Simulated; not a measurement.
Phonon dispersion of Cr2Si6Mo

Method: DFT PBE, scalar-relativistic, plane waves, PAW. Settings: 420 eV plane-wave cutoff, Γ-centred 10×10×6 mesh, Gaussian smearing of 0.01 eV. No spin polarisation. Phonons by linear response, acoustic sum rule imposed.

Relaxed structure:
```
Cr Si Mo
1.0
     2.25245   -3.87752    0.00000
     2.25245    3.87752    0.00000
     0.00000    0.00000    6.44200
Cr Si Mo
2 6 1
Direct
  0.00000 0.50000 0.33511
  0.50000 0.00000 0.66489
  0.83998 0.67080 0.66106
  0.16645 0.83355 0.00000
  0.67080 0.83998 0.33894
  0.16002 0.32920 0.66106
  0.83355 0.16645 0.00000
  0.32920 0.16002 0.33894
  0.50000 0.50000 0.00000
```

It was reached by relaxing an invented guess, and it needn't be the stable form of this composition. Some empty bands missed the eigensolver's threshold. The q mesh is coarse, so values between its points are rough.

Force constants from linear response on a 2×2×1 q mesh.

Question: Is the structure dynamically stable on this mesh?

Answer: Yes, on this mesh: no mode is imaginary.

Question: Give the frequencies (cm⁻¹; i marks imaginary ones) at the irreducible q points, in fractions of the reciprocal vectors, the Γ row without the LO field.

Answer:
```tsv
q	star	frequencies
0.000 0.000 0.000	1	0 0 0 189 203 228 245 245 250 257 272 285 293 298 313 316 334 335 354 359 365 392 401 409 413 433 459
0.000 -0.500 0.000	2	167 175 197 198 202 217 252 256 266 270 276 278 283 289 294 301 307 315 348 349 369 386 395 411 420 455 466
-0.500 -0.500 0.000	1	163 179 197 210 214 219 231 256 259 260 277 280 280 293 294 306 317 325 346 358 365 383 392 394 407 466 476
```

Timing: the PBE phonon run behind this took 21 min (wall time) on 4 threads of Intel Xeon at 2.7 GHz, with a peak memory of 3.5 GiB. Launch command: `dft run input.yaml --threads 4 --pin off --max-ram 8192MiB --backend cpu --events-out ev --progress --plain --runs-dir out`. The host was shared with other jobs. The program was a development build.
